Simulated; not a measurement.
**Polymorphs of Li2ZrN3**

These are results of DFT PBE, scalar-relativistic, plane waves, PAW, not measurements. All cells share a 420 eV cutoff and Γ-centred k meshes spaced at most about 0.3 Å⁻¹ (about 0.25 or finer for metals, 2π included). Spin is collinear in cells that carry moments; the others ran without spin or lost their moments.

Formation energies are uncorrected and refer to the elements' standard structures at the same level (N₂ as a molecule).

These are static total energies at zero pressure. Only the structures computed here compete, so a lower one can exist. For metals, differences of a few meV/atom aren't resolved. Another magnetic order may lie lower.

Invented guesses were relaxed alike, and ends that match in structure, energy and magnetic state were merged. ΔE counts from the first row. Coordination counts N atoms around Li and Zr (those within 1.25 times the shortest such distance or 1.15 times the sum of covalent radii, 1.27 where that leaves under three; a plus sign parts nearer from farther groups; the shortest distance is added where it exceeds 1.18 times the sum of covalent radii). The ends were matched against large subsets of the Crystallography Open Database and the Materials Project, so a missing match doesn't prove that a structure is unreported.

| # | reached from | type and space group | atoms | Å³/atom | coordination | ΔE (meV/atom) | gap on mesh (eV) | moments | in databases |
| --- | --- | --- | --- | --- | --- | --- | --- | --- | --- |
| 1 | random cell | P4/mmm (No. 123) | 6 | 11.8 | Li 6, Zr 2 | 0 | 0.00 | none | no match |
| 2 | Hf2CuSb3 type (P-4m2) | P-4m2 (No. 115) | 6 | 10.2 | Li 1+4, Zr 8 | 6 | 0.00 | none | no match |
| 3 | TmB2Ru3 type (P6/mmm) | P6/mmm (No. 191) | 6 | 8.7 | Li 6, Zr 12 | 643 | 0.00 | none | no match |
| 4 | random cell | P4/mmm (No. 123) | 6 | 31.8 | Li 4+4+4 from 3.6 Å, Zr 2 | 1410 | 0.00 | parallel, 2.5 μB | no match |
| 5 | random cell | P6/mmm (No. 191) | 6 | 12.3 | Li 3, Zr 6 from 3.0 Å | 1746 | 0.00 | none | no match |
| 6 | random cell | P6/mmm (No. 191) | 6 | 16.2 | Li 6, Zr 12+12 from 5.0 Å | 1776 | 0.00 | none | no match |

The lowest: Space group P4/mmm (No. 123), tetragonal, a = 4.123 Å, c = 4.180 Å. Around Li lie 6 N at 2.06–2.15 Å, 4 Li at 2.92 Å and 4 Zr at 2.94 Å; around Zr lie 2 N at 2.09 Å and 8 Li at 2.94 Å; around N on a site of symmetry 4mm lie 1 N at 1.21 Å and 4 Li at 2.15 Å; around N on a site of symmetry 4/mmm lie 4 Li at 2.06 Å and 2 Zr at 2.09 Å. Its energy over the elements is −0.14 eV/atom. Whether it is stable depends on the other phases of the system, which aren't compared here. An observed structure of this formula, if there is one, may be missing.

```yaml
crystal:
  lattice:
    - [4.12323, 0.00000, 0.00000]
    - [0.00000, 4.12323, 0.00000]
    - [0.00000, 0.00000, 4.18027]
  atoms:
    - { symbol: Li, position: [0.00000, 0.50000, 0.50000] }
    - { symbol: Li, position: [0.50000, 0.00000, 0.50000] }
    - { symbol: Zr, position: [0.00000, 0.00000, 0.00000] }
    - { symbol: N, position: [0.50000, 0.50000, 0.35548] }
    - { symbol: N, position: [0.50000, 0.50000, 0.64452] }
    - { symbol: N, position: [0.00000, 0.00000, 0.50000] }
```

The second: Space group P-4m2 (No. 115), tetragonal, a = 3.133 Å, c = 6.263 Å. Li has 1 N at 2.06 Å, 4 N at 2.33 Å, 4 Li at 2.59 Å, 2 N at 2.91 Å and 2 Zr at 2.91 Å; Zr is surrounded by 8 N at 2.22–2.34 Å, 4 Li at 2.91 Å and 4 Zr at 3.13 Å; around N on a site of symmetry -4m2 lie 4 Zr at 2.22 Å and 4 N at 2.34 Å; around N on a site of symmetry 2mm lie 1 Li at 2.06 Å, 4 Li at 2.33 Å, 2 N at 2.34 Å and 2 Zr at 2.34 Å. Counting N atoms around Li and Zr, the first has Li 6, Zr 2 and the second has Li 1+4, Zr 8. The first holds N–N pairs (shortest 1.21 Å); in the second the shortest N–N distance is 2.34 Å. Cells relaxed within their symmetry can be saddle points. Some types were kept out of the candidates beforehand, so the set may lack a known form.
